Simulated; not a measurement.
Computed with an electronic-structure code, DFT PBE, scalar-relativistic, plane waves, PAW. Cutoff 420 eV, Γ-centred meshes of about 0.25 Å⁻¹ or finer for metals and 0.3 Å⁻¹ for insulators (2π included), Gaussian smearing. No spin polarisation.

This relaxed Si5As3 cell comes from a structure search over trial cells.

```
Si As
1.0
     3.75057    0.00000    0.00000
    -1.87528    3.24809    0.00000
     0.00000    0.00000   32.15896
Si As
10 6
Direct
  0.00000 0.00000 0.03634
  0.00000 0.00000 0.96366
  0.00000 0.00000 0.30528
  0.33333 0.66667 0.33124
  0.33333 0.66667 0.40436
  0.00000 0.00000 0.23217
  0.00000 0.00000 0.69472
  0.66667 0.33333 0.66876
  0.66667 0.33333 0.59564
  0.00000 0.00000 0.76783
  0.66667 0.33333 0.93025
  0.33333 0.66667 0.06975
  0.66667 0.33333 0.19859
  0.66667 0.33333 0.43794
  0.33333 0.66667 0.80141
  0.33333 0.66667 0.56206
```

**Question.** Is this structure dynamically stable?

**Answer.** As far as tested, yes. The phonons at Γ show no imaginary mode. After random moves of the atoms it relaxes back. Other q points weren't tested. Si on its first site is surrounded by 1 Si at 2.34 Å and 3 As at 2.42 Å; Si on its second site is surrounded by 4 Si at 2.32–2.35 Å; Si on its third site has 4 Si at 2.32–2.35 Å; As on its first site has 3 Si at 2.42 Å; 4 more sites not described.

Weakly bound directions are ill-defined at this level, which has no dispersion term.

Wall time of the runs, where recorded: PBE cell relaxation (16 atoms), 6.4 min on one thread; PBE phonon run, 33 min on 3 threads. They ran on Intel Xeon Platinum 8259CL (Skylake/Cascade Lake). This isn't a like-for-like benchmark. The hosts were shared, so the times are rough. The program was a development build.
